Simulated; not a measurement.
**HfOs, a known structure type with other elements, at an estimated volume**

```
Hf Os
1.0
     3.23555    0.00000    0.00000
     0.00000    3.23555    0.00000
     0.00000    0.00000    3.23555
Hf Os
1 1
Cartesian
  1.6178 1.6178 1.6178
  0.0000 0.0000 0.0000
```

Method: PBE, no spin polarisation; PAW, plane waves to 420 eV, 10×10×10 Γ-centred mesh, fermi-dirac occupations (width 0.1 eV), atoms fixed.

Problem. Is it stable against the elements?

Solution. -0.65 eV an atom against the elements' usual phases (free molecules for gases, crystals otherwise, with no correction for O₂ or N₂), so it is bound against them; other compounds may still compete. Relaxing would lower it.

Problem. Is there a gap?

Solution. It is a metal, with about 0.28 states/eV a cell as the mean within 0.25 eV of the Fermi level, mostly Hf d (50 %) and Os d (27 %).

Problem. What do density and ELF say about some of the short contacts?

Solution. Hf–Os at 2.80 Å: least valence density 0.34 e/Å³ and ELF 0.25 there. Hf–Hf at 3.24 Å: least valence density 0.18 e/Å³ and ELF 0.20 there. Os–Os at 3.24 Å: least valence density 0.27 e/Å³ and ELF 0.47 there. These are pseudo-fields; inside the PAW spheres they differ from the all-electron ones.

Problem. How is the charge shared?

Solution. Bader charges in e: Hf +1.57, Os -1.57. In the mean Hf gives up most and Os takes most.

Problem. Is the cell too large or too small?

Solution. The pressure is 5.1 GPa (compression positive), so with the atoms held at these fractions the cell would first expand.

Origin: a known structure type with other elements, at an estimated volume, so it need not be a known compound.

Cost: the run behind this (2 atoms in its input) took 16 s (wall time) on one thread (processor not recorded). The program was a development build.
